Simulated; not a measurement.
This guess for VTe6Mo2 is about to be relaxed.

```
CELL_PARAMETERS angstrom
3.73386 0.00000 0.00000
-1.86693 3.23361 0.00000
0.00000 0.00000 21.30644
ATOMIC_POSITIONS crystal
V 0.00000 0.00000 0.00000
Te 0.66667 0.33333 0.91808
Te 0.66667 0.33333 0.25141
Te 0.66667 0.33333 0.58474
Te 0.33333 0.66667 0.74859
Te 0.33333 0.66667 0.08192
Te 0.33333 0.66667 0.41526
Mo 0.00000 0.00000 0.66667
Mo 0.00000 0.00000 0.33333
```

The calculation used DFT PBE, scalar-relativistic, plane waves, PAW. Cutoff 420 eV, Gaussian smearing, Γ-centred meshes. Cell and atoms relax first on a coarse mesh and then on a finer one. In between, the cell is made exact in the group found at 0.06 Å. In metals the finer mesh still leaves noise of several meV/atom or more. The steps can't lower the symmetry of their start. Collinear spin, starting moments V 2.0 μB.

A guess keeps its type if space group and coordination stay and the shape of the cell changes little (axis ratios within about 15 %, angles within 6°); the volume may change.

Question: Does it keep its structure type, or change into something else?

Answer: It keeps its type. The symmetry stays P-3m1 (No. 164). The volume per atom shrinks by 2.4 %, from 28.6 to 27.9 Å³. The shortest distance goes from 2.77 Å (Te–Mo and V–Te) to 2.69 Å (V–Te). The ratio c/a of the conventional cell changes by a factor of 1.14. Counting neighbours within 15 % of an atom's shortest distance, the start has Mo 6, Te 3, V 6 and the end Mo 6, Te 3, V 6.

Formation energies are uncorrected and refer to the elements' standard structures at the same level.

Question: At what energy does it end?

Answer: −0.16 eV/atom. It lies below the elements, which doesn't yet make it stable against other compounds or structures.

The last run used collinear spin, a 12×12×2 mesh (in the run's order of axes) for its 9-atom cell and Gaussian smearing of 0.10 eV. No dispersion correction is applied, so the spacing and binding between layers, chains or molecules are poorly described. These runs have no spin–orbit coupling, which can matter for Te. The reference form of Te is held partly by dispersion forces, which this level lacks. Another magnetic order may lie lower. Symmetry constrained the relaxation, so the result can be a saddle point.

Wall time of the runs with 9 atoms in the input, where recorded: PBE single point, 23 s; PBE cell relaxation (2 runs), 94 s to 8.2 min each. They ran on 4 threads of Intel Xeon at 2.5 GHz (Skylake/Cascade Lake). Launch command: `dft run input.yaml --threads 4 --pin off --max-ram 8192MiB --backend cpu --events-out ev --progress --plain --runs-dir out`. Each time covers all that its run computed. The hosts were shared, so the times are rough. The program was a development build.
